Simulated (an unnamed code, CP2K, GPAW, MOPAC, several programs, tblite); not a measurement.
What each method gives for Hg2SeO (ordering on zincblende)

Hg2SeO, ordered on the zincblende lattice (P-4m2) with 4 atoms a cell, relaxed with r2SCAN in the unnamed code, was computed with several methods. It is tetragonal, P-4m2 (No. 115); a = 4.076 Å, c = 5.511 Å in the conventional setting, 22.88 Å³ an atom. O has 4 Hg at 2.30 Å; Hg has 2 O at 2.30 Å and 2 Se at 2.64 Å; Se has 4 Hg at 2.64 Å. Note: simulated data, non-magnetic, for a generated structure that need not be the stable one.

```
O Hg Se
1.0
     4.07558    0.00000    0.00000
     0.00000    4.07558    0.00000
     0.00000    0.00000    5.51088
O Hg Se
1 2 1
Direct
  0.00000 0.00000 0.00000
  0.00000 0.50000 0.80509
  0.50000 0.00000 0.19491
  0.50000 0.50000 0.50000
```

Gaps and times are for a single point on this cell; volume and bulk modulus come from each method's own relaxation or energy curve at fixed shape, which is too stiff where a cell has free coordinates or axes. Times are rough, from shared hosts (Arm Neoverse V2), and each method has its own mesh and cell size. A double dagger marks a value from a curve with shape and coordinates held. The energy curve of PM7 (MOPAC) is jagged, so its SCF state, and with it the gap, is in doubt. A star marks a curve whose lowest point is an end point. PM6 (MOPAC), PM7 (MOPAC), GFN1-xTB (tblite), GFN2-xTB (tblite) treat a cluster of cells at its zone centre, which samples few k points: where these miss a band edge, the gap comes out too large for that reason alone. Gaps from k meshes are read at a limited set of points (mesh, symmetry points, PBE's band edges), so each method's own least gap may be somewhat smaller. xTB and the PM methods were fitted mostly to molecules, and can miss a solid's gap by electronvolts. Minimal bases can be far off for gaps. d marks a direct gap, i an indirect one (no mark: not told apart), a dash a value that wasn't computed or didn't pass its checks.

```tsv
method	kind	gap (eV)	own volume (Å³/atom)	bulk modulus (GPa)	atoms computed	processor time
GFN1-xTB (tblite)	tight binding	0	21.66‡	44‡	32	–
light PBE (260 eV and a coarse mesh)	light plane-wave	overlap 0.02	–	–	4	1.5 s
GFN2-xTB (tblite)	tight binding	0	–	–	32	–
PM6 (MOPAC)	semi-empirical	3.07	–	–	32	–
PM7 (MOPAC)	semi-empirical	2.48	–	–	32	–
PBE/SZV (CP2K)	small basis	0	25.50*‡	56*‡	4	–
PBE	semilocal	overlap 0.02	23.89	57‡	4	13 s
PBE/single zeta (GPAW)	small basis	0	–	–	4	–
PBE/DZVP (CP2K)	small basis	0	24.14‡	57‡	4	–
r2SCAN	semilocal	overlap 0.01	22.88	69‡	4	29 s
```

Volumes against r2SCAN's: PBE +4.4 %.

With PBE and r2SCAN the bands overlap or touch, or nearly. Semilocal functionals can close a real gap, so this doesn't show a metal; small gaps of other methods may in turn close between the points read or with spin-orbit coupling, and the solid may be a semimetal.

Spin-orbit coupling is left out; in compounds of Pb, Bi, Tl or Hg it can lower a gap by up to about 1 eV, split its edges or invert the bands.
